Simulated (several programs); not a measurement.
## Many methods on one cell: CdBrI (Janus 2H monolayer)

CdBrI as a Janus 2H monolayer, relaxed with r2SCAN in the unnamed code, was computed with several methods. In-plane lattice: a = 4.031 Å, b = 4.031 Å, γ = 120.0°; thickness between the outer nuclei 3.61 Å. Cd is surrounded by 3 Br at 2.87 Å and 3 I at 3.02 Å; Br is surrounded by 3 Cd at 2.87 Å; I is surrounded by 3 Cd at 3.02 Å. All values are calculated for a non-magnetic cell, which may be hypothetical.

```
Cd Br I
1.0
     4.03054    0.00000    0.00000
    -2.01527    3.49055    0.00000
     0.00000    0.00000   30.79011
Cd Br I
1 1 1
Direct
  0.33333 0.66667 0.29499
  0.66667 0.33333 0.34950
  0.66667 0.33333 0.23242
```
The sheet repeats along a and b alone.

Gaps and times are for a single point on this cell. Times are rough, from shared hosts (AMD EPYC 9R45 96-Core Processor; Arm Neoverse V2), and each method has its own mesh and cell size. PM6 (MOPAC), PM7 (MOPAC), GFN1-xTB (tblite), GFN2-xTB (tblite) treat a cluster of cells at its zone centre, which samples few k points: where these miss a band edge, the gap comes out too large for that reason alone. Gaps from k meshes are read at a limited set of points (mesh, symmetry points, PBE's band edges), so each method's own least gap may be somewhat smaller. xTB and the PM methods were fitted mostly to molecules, and can miss a solid's gap by electronvolts. Minimal bases can be far off for gaps. Times of the plane-wave rungs are withheld (a dash), since they come from other jobs, hosts and meshes; the meshes of hybrids and Hartree-Fock don't converge their gaps to the digits shown. GLLB-SC's gap includes the derivative discontinuity. d marks a direct gap, i an indirect one (no mark: not told apart), a dash a value that wasn't computed or didn't pass its checks.

```csv
method,kind,gap (eV),atoms computed,processor time
PM6 (MOPAC),semi-empirical,4.03,cluster,–
GFN1-xTB (tblite),tight binding,2.78,cluster,–
GFN2-xTB (tblite),tight binding,3.65,cluster,–
PM7 (MOPAC),semi-empirical,6.21,cluster,–
"light PBE (260 eV, its own mesh)",light plane-wave,1.82 d,3,4.7 s
PBE/single zeta (GPAW),small basis,1.92 d,3,–
LDA,semilocal,1.61 d,3,–
PBE,semilocal,1.81 d,3,–
r2SCAN,semilocal,2.28 d,3,–
PBE+SOC,semilocal,1.48 d,3,–
GLLB-SC (GPAW),model potential,3.06,3,–
HSE06,hybrid,2.74 d,3,–
PBE0,hybrid,3.41 d,3,–
LC-ωPBE,hybrid,7.46 d,3,–
r2SCAN0,hybrid,3.70 d,3,–
HSE06+SOC,hybrid,2.36 d,3,–
```

Against HSE06 (2.74 eV) the nearest gap at the points sampled is that of GFN1-xTB (tblite) (+0.05 eV) and the farthest that of LC-ωPBE (+4.72 eV). HSE06 is only a yardstick of convenience, and nearness to it can be luck.

Only the rows marked +SOC include spin-orbit coupling.
